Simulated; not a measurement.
Field gradients at the nuclei in SiO2 under strain

The cell is a computed structure from the Materials Project (it need not be an observed phase), relaxed with PBE at fixed cell and then changed (xy engineering shear strain of -1 %, ions relaxed).

```
Si O
1.0
    -4.48078    4.48078    4.45849
     4.48078   -4.48078    4.45849
     4.43620    4.43620   -4.45849
Si O
6 12
Cartesian
  2.2292 0.0030 4.4571
  0.0030 2.2292 4.4571
  4.4585 -0.0223 2.2302
  4.4332 2.2070 -0.0014
  2.2070 4.4332 -0.0014
  -0.0223 4.4585 2.2302
  -1.2883 1.2883 4.7399
  4.1691 1.2816 1.3065
  -1.3261 4.7479 1.3065
  1.2883 -1.2883 4.7399
  4.7479 -1.3261 1.3065
  1.2816 4.1691 1.3065
  1.3218 1.3218 4.1740
  4.7350 1.2844 -1.3039
  1.2844 4.7350 -1.3039
  3.1144 3.1144 -0.2845
  -0.2988 3.1518 3.1545
  3.1518 -0.2988 3.1545
```

Sites (sets of like atoms) are named by element and the number of their first atom in this list.

Method: Kohn–Sham DFT, PBE, plane waves and PAW (field gradients read without the response of the frozen cores, which leaves them typically 4 to 6 % off), scalar-relativistic, 420 eV cutoff, Γ-centred 4×4×4 k-points, Fermi–Dirac smearing 0.02 eV.

C_Q = eQV_zz/h, which is 24.18 MHz for Q = 1 b and V_zz = 10²¹ V/m²; η = (V_xx − V_yy)/V_zz.

O-17: I = 5/2, Q = -25.58 mb. Nuclear quadrupole moments: year-2017 set (Pyykkö).

Problem. Which values are expected at the nuclei?

Solution. 

```tsv
site	atoms (order as listed)	first shell	V_zz (10²¹ V/m²)	η	C_Q (MHz)
Si1	1, 2, 4, 5	4 O at 1.62–1.63 Å	-0.71	0.00	–
Si3	3, 6	4 O at 1.62 Å	-0.71	0.33	–
O7	7, 10	2 Si at 1.62 Å, angle 153°	10.40	0.11	-6.43
O8	8, 9, 11, 12	2 Si at 1.62 Å, angle 152°	10.41	0.11	-6.44
O13	13, 16	2 Si at 1.63 Å, angle 151°	10.40	0.12	-6.43
O14	14, 15, 17, 18	2 Si at 1.62 Å, angle 152°	10.39	0.13	-6.42
```

At O7, O8, O13 and O14 V_zz runs parallel to the line that joins its two neighbours (within 1°) in each case.

Si has no stable isotope with a ground-state quadrupole moment in the table, so no C_Q is given.

Run time: the run behind this (18 atoms in its input) took 57 s on one thread of AMD EPYC 9R14 (Zen 4), with a peak memory of 0.76 GiB. Launch command: `dft run input.yaml --threads 1 --pin off --max-ram 3072MiB --backend cpu --events-out ev --progress --plain --runs-dir out`. The host was shared, and the program was a development build.
